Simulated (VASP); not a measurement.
A run of VASP 6.6.1 is set up as follows.

File INCAR:

```
  PREC = Accurate
  ENCUT = 520
  EDIFF = 1E-7
  ISMEAR = 0
  SIGMA = 0.1
  LREAL = False
  LASPH = True
  NELM = 100
  ALGO = Normal
  ISIF = 2
  LWAVE = False
  LCHARG = False
  LDIPOL = True
  IDIPOL = 3
  DIPOL = 0.5 0.5 0.298
  GGA = PE
  NBANDS = 20
```

KPOINTS

```
regular mesh
0
Gamma
  12 12 1
```

The input POSCAR:

```
TiB4
1.0
    3.0254155467      0.0000000000      0.0000000000
   -1.5127077733      2.6200867204      0.0000000000
    0.0000000000      0.0000000000     30.2000000800
Ti B
1 4
Direct
    0.0000000000      0.0000000000      0.2980132442
    0.3333333333      0.6666666667      0.2469766013
    0.6666666667      0.3333333333      0.2469766013
    0.3333333333      0.6666666667      0.3490498871
    0.6666666667      0.3333333333      0.3490498871
```

Potentials or basis: VASP PAW PBE potentials, release 64 (Ti_sv, B).

Launch:

```bash
$ cat potpaw_PBE.64/Ti_sv/POTCAR potpaw_PBE.64/B/POTCAR > POTCAR
$ mpirun -np 1 vasp_std > vasp.out
```

Q: What does it give for the largest force?

A: 0.008 eV/Å.

Q: Estimate the band gap on the k mesh.

A: None (metal or under the smearing width).

Forces on the atoms (eV/Å):
```
Ti   0.000  0.000  0.000
B    0.000  0.000 -0.008
B    0.000  0.000 -0.008
B    0.000  0.000  0.008
B    0.000  0.000  0.008
```

Cost: the PBE single point behind this (5 atoms in its input) took 2.1 min on one MPI rank of Intel Xeon 6975P-C (Granite Rapids). The host was shared, so the time is rough.
